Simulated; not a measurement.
Input

```yaml
crystal:
  lattice:
    - [-1.9167894524, 1.9167894524, 1.9167894524]
    - [1.9167894524, -1.9167894524, 1.9167894524]
    - [1.9167894524, 1.9167894524, -1.9167894524]
  atoms:
    - { symbol: Sc, position: [0.0, 0.0, 0.0] }
hamiltonian:
  xc: r2scan
  pseudopotentials:
    kind: paw
    paw:
      Sc: "pseudopotentials/Sc.paw"
basis:
  ecutwfc: 500
  fft_grid_basis: typed
kpoints:
  mp_grid: { grid: [14, 14, 14], shift: [0, 0, 0] }
magnetization:
  spin_polarized: false
scf:
  occupations: { method: fermi_dirac, width: 0.1 }
  lower_state_search: "off"
output:
  stress: true
```

and its output:

```
Engine: dft, x86_64-unknown-linux-gnu
Pseudopotentials: kind: paw
Pseudopotential: Sc, paw, valence charge 11, recommended cutoff 500 eV (meta_gga) 
Functional definition: r2SCAN
  parameter k0 = 0.174
  parameter k1 = 0.065
  parameter a1 = 4.9479
  exchange = r2scan_x(k0 = k0, k1 = k1, a1 = a1)
  correlation = r2scan_c
Crystal: 1 atoms, lattice volume = 28.170 Å³
Basis set: ecut = 500 eV, 683 PW (Γ), exchange–correlation on 100×100×100 points (64 copies of the dense FFT grid, shifted against one another)
Bands: 10, of which v1, the nominal top of the filled ones, is band 6 counted from 1 (5 counted from 0)
Symmetry: 48 space group operations
Space group: Im-3m (ITA 229), of the structure as read, at distance tolerance 3.0e-5 Å
k-points: 104 of 2744
Non-local potential: Sc, projectors of the file, l = 0: 3, l = 1: 2, l = 2: 3, l = 3: 1
PAW form: soft (Blöchl's): semilocal exchange-correlation on the pseudo side does not see the compensation charge
PAW frozen core: Sc, regenerated for the run's functional (the file was generated under x = pbe(κ = 0.804, μ = 0.2195149727645171), c = pbe(β = 0.06672455060314922))
PAW one-centre angular grid: Sc, 590 points (default); XC on 160 Gauss nodes
Initial density: superposition of atomic densities (neutral atoms: chi_scale 0, normalization atom), corrected by the library's trained network
Initial wavefunctions: pseudopotential atomic-orbital guess
Functional: x = r2scan, c = r2scan; τ floored in thin density (d = 2e-4 eV/Å³)
SCF iter   1: F=-2140.452183 eV  HF=-2140.477424 eV  |F-HF|=2.52e-2  |Δ(HF+E_count)|=         —  Δρ=1.31e-2  dr2=5.83e-2  dr2_τ=1.85e-3  ethr=1.77e-3  ⟨swp⟩=4.1  Hψ=5674  notcnv=0
SCF iter   2: F=-2140.474597 eV  HF=-2140.480888 eV  |F-HF|=6.29e-3  |Δ(HF+E_count)|=   3.46e-3  Δρ=5.59e-3  dr2=1.19e-2  dr2_τ=3.75e-4  ethr=5.30e-4  ⟨swp⟩=2.0  Hψ=2253  notcnv=0
SCF iter   3: F=-2140.478542 eV  HF=-2140.478319 eV  |F-HF|=2.24e-4  |Δ(HF+E_count)|=   2.57e-3  Δρ=1.57e-3  dr2=6.36e-4  dr2_τ=6.12e-5  ethr=1.08e-4  ⟨swp⟩=2.6  Hψ=1799  notcnv=0
SCF iter   4: F=-2140.478602 eV  HF=-2140.478589 eV  |F-HF|=1.36e-5  |Δ(HF+E_count)|=   2.70e-4  Δρ=3.38e-4  dr2=3.13e-5  dr2_τ=6.97e-7  ethr=5.78e-6  ⟨swp⟩=2.4  Hψ=1534  notcnv=0
SCF iter   5: F=-2140.478605 eV  HF=-2140.478605 eV  |F-HF|=4.37e-7  |Δ(HF+E_count)|=   1.62e-5  Δρ=5.55e-5  dr2=4.45e-7  dr2_τ=7.43e-8  ethr=2.85e-7  ⟨swp⟩=2.3  Hψ=1390  notcnv=0
SCF iter   6: F=-2140.478605 eV  HF=-2140.478605 eV  |F-HF|=2.05e-8  |Δ(HF+E_count)|=   5.02e-7  Δρ=1.13e-5  dr2=2.89e-8  dr2_τ=1.05e-9  ethr=9.09e-10  ⟨swp⟩=4.0  Hψ=3255  notcnv=0
SCF 1 converged in 6 iterations: F = -2140.478605 eV  dr2 = 2.89e-8
SCF converged after 6 iterations
Free energy (F): -2140.478605 eV
Harris-Foulkes:  -2140.478605 eV  (|F-HF|=2.05e-8)
Internal energy: -2140.404112 eV  (E = F + TS)
E sigma→0 (E₀):  -2140.441359 eV
Entropy (-TS):   -0.074493 eV (-74.493 meV/atom)
Fermi energy:    7.923570 eV
--- Per-component energies (eV) ---
  E_band       = -199.360449
  E_kinetic    = 257.660638
  E_local      = -891.904628  (includes V_loc(G=0)·N_el)
  E_nonlocal   = 81.106514
  E_hartree    = 302.590141
  E_xc         = -99.068380
  E_vxc        = -139.930822  (∫ρ·V_xc dr)
  E_paw        = -963.536249  (= ΣΔE_a)
  E_vpaw       = -120.707927  (= ΣTr[D̂ρ^β])
  E_aug_tail   = 0.000005  (compensation charges beyond the density's cutoff)
  E_vtau       = 9.238530  (kinetic-family band-sum trace: ∫τ·v_τ [+ j·A + Jᵃ·Aᵃ] dr)
  E_ewald      = -827.013661
  E_core_change = -0.238492  (= ΣΔE_core)
  E_smearing   = -0.074493  (= −TS)
  E_closure    = 0.000000  (closes the sum)
  Σ components = -2140.478605   (vs F -2140.478605, Δ=0.00e0)
--- Stress (GPa, compression-positive) ---
       -5.168954      -0.000000      -0.000000
        0.000000      -5.168954      -0.000000
        0.000000       0.000000      -5.168954
  P = ⅓ Tr σ = -5.1690 GPa (-51.690 kbar)
```

Command:

```sh
dft run input.yaml --threads 1 --pin off --max-ram 3584MiB --backend cpu --events-out ev --progress --plain --runs-dir out
```

On 1 thread of Intel(R) Xeon(R) Platinum 8259CL CPU @ 2.50GHz (Skylake/Cascade Lake) (shared host) this took about 4.8 s of wall time and 4.8 s of CPU time.
